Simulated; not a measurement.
Input

```yaml
crystal:
  lattice:
    - [2.7738756701, 0.0, 0.0]
    - [-1.386937835, 2.4022467972, 0.0]
    - [0.0, 0.0, 4.4689473277]
  atoms:
    - { symbol: Rh, position: [0.3333333333, 0.6666666667, 0.25] }
    - { symbol: Rh, position: [0.6666666667, 0.3333333333, 0.75] }
hamiltonian:
  xc: revpbe
  pseudopotentials:
    kind: paw
    paw:
      Rh: "pseudopotentials/Rh.paw"
basis:
  ecutwfc: 420
  fft_grid_basis: typed
kpoints:
  mp_grid: { grid: [15, 15, 8], shift: [0, 0, 0] }
magnetization:
  spin_polarized: false
scf:
  occupations: { method: fermi_dirac, width: 0.1 }
  lower_state_search: "off"
output:
  stress: true
```

Output

```
Engine: dft, aarch64-unknown-linux-gnu
Pseudopotentials: kind: paw
Pseudopotential: Rh, paw, valence charge 17, recommended cutoff 420 eV (normal) 
Functional definition: revPBE
  parameter kappa = 1.245
  parameter beta = 0.06672455060314922
  exchange = pbe_x(kappa = kappa, mu = beta*pi^2/3)
  correlation = pbe_c(beta = beta)
Crystal: 2 atoms, lattice volume = 29.779 Å³
Basis set: ecut = 420 eV, 579 PW (Γ)
Bands: 21, of which v1, the nominal top of the filled ones, is band 17 counted from 1 (16 counted from 0)
Symmetry: 24 space group operations
Space group: P63/mmc (ITA 194), of the structure as read, at distance tolerance 3.1e-5 Å
k-points: 135 of 1800
Non-local potential: Rh, projectors of the file, l = 0: 3, l = 1: 2, l = 2: 2, l = 3: 1
PAW form: soft (Blöchl's): semilocal exchange-correlation on the pseudo side does not see the compensation charge
PAW frozen core: Rh, regenerated for the run's functional, and the local potential with it (the file was generated under x = pbe(κ = 0.804, μ = 0.2195149727645171), c = pbe(β = 0.06672455060314922))
PAW one-centre angular grid: Rh, 590 points (default); XC on 64 Gauss nodes
Initial density: superposition of atomic densities (neutral atoms: chi_scale 0, normalization atom), corrected by the library's trained network
Initial wavefunctions: pseudopotential atomic-orbital guess
Functional: x = revpbe(κ = 1.245, μ = 0.2195149727645171), c = pbe(β = 0.06672455060314922)
SCF iter   1: F=—  HF=-12816.379111 eV  |F-HF|=—  |Δ(HF+E_count)|=         —  Δρ=7.24e-3  dr2=3.91e-3  ethr=1.77e-3  ⟨swp⟩=4.7  Hψ=10892  notcnv=0
SCF iter   2: F=—  HF=-12816.380777 eV  |F-HF|=—  |Δ(HF+E_count)|=   1.67e-3  Δρ=3.93e-3  dr2=1.04e-3  ethr=1.15e-5  ⟨swp⟩=2.0  Hψ=5083  notcnv=0
SCF iter   3: F=—  HF=-12816.381412 eV  |F-HF|=—  |Δ(HF+E_count)|=   6.35e-4  Δρ=5.10e-4  dr2=5.82e-5  ethr=3.05e-6  ⟨swp⟩=2.2  Hψ=3867  notcnv=0
SCF iter   4: F=—  HF=-12816.381412 eV  |F-HF|=—  |Δ(HF+E_count)|=   6.96e-7  Δρ=1.11e-4  dr2=5.81e-7  ethr=1.71e-7  ⟨swp⟩=2.0  Hψ=4110  notcnv=0
SCF iter   5: F=—  HF=-12816.381411 eV  |F-HF|=—  |Δ(HF+E_count)|=   7.99e-7  Δρ=3.59e-5  dr2=1.65e-7  ethr=1.71e-9  ⟨swp⟩=2.1  Hψ=5113  notcnv=0
SCF iter   6: F=-12816.381411 eV  HF=-12816.381411 eV  |F-HF|=1.35e-8  |Δ(HF+E_count)|=   4.03e-8  Δρ=8.77e-6  dr2=2.00e-8  ethr=2.94e-10  ⟨swp⟩=4.0  Hψ=9156  notcnv=0
SCF 1 converged in 6 iterations: F = -12816.381411 eV  dr2 = 2.00e-8
SCF converged after 6 iterations
Free energy (F): -12816.381411 eV
Harris-Foulkes:  -12816.381411 eV  (|F-HF|=1.35e-8)
Internal energy: -12816.255731 eV  (E = F + TS)
E sigma→0 (E₀):  -12816.318571 eV
Entropy (-TS):   -0.125680 eV (-62.840 meV/atom)
Fermi energy:    20.330708 eV
--- Per-component energies (eV) ---
  E_band       = -232.546800
  E_kinetic    = 1142.458540
  E_local      = -3322.425517  (includes V_loc(G=0)·N_el)
  E_nonlocal   = 708.381220
  E_hartree    = 1167.473838
  E_xc         = -442.364279
  E_vxc        = -554.640003  (∫ρ·V_xc dr)
  E_paw        = -7184.250099  (= ΣΔE_a)
  E_vpaw       = -541.280070  (= ΣTr[D̂ρ^β])
  E_aug_tail   = 0.001818  (compensation charges beyond the density's cutoff)
  E_ewald      = -4885.381527
  E_core_change = -0.149725  (= ΣΔE_core)
  E_smearing   = -0.125680  (= −TS)
  E_closure    = 0.000000  (closes the sum)
  Σ components = -12816.381411   (vs F -12816.381411, Δ=0.00e0)
--- Stress (GPa, compression-positive) ---
       -8.301181       0.000000       0.000000
        0.000000      -8.301181       0.000000
        0.000000       0.000000      -8.805438
  P = ⅓ Tr σ = -8.4693 GPa (-84.693 kbar)
```

Timing: the revPBE equation of state behind this (2 atoms in its input) took 2.2 s of wall time on 2 threads (processor not recorded). The program was a development build.
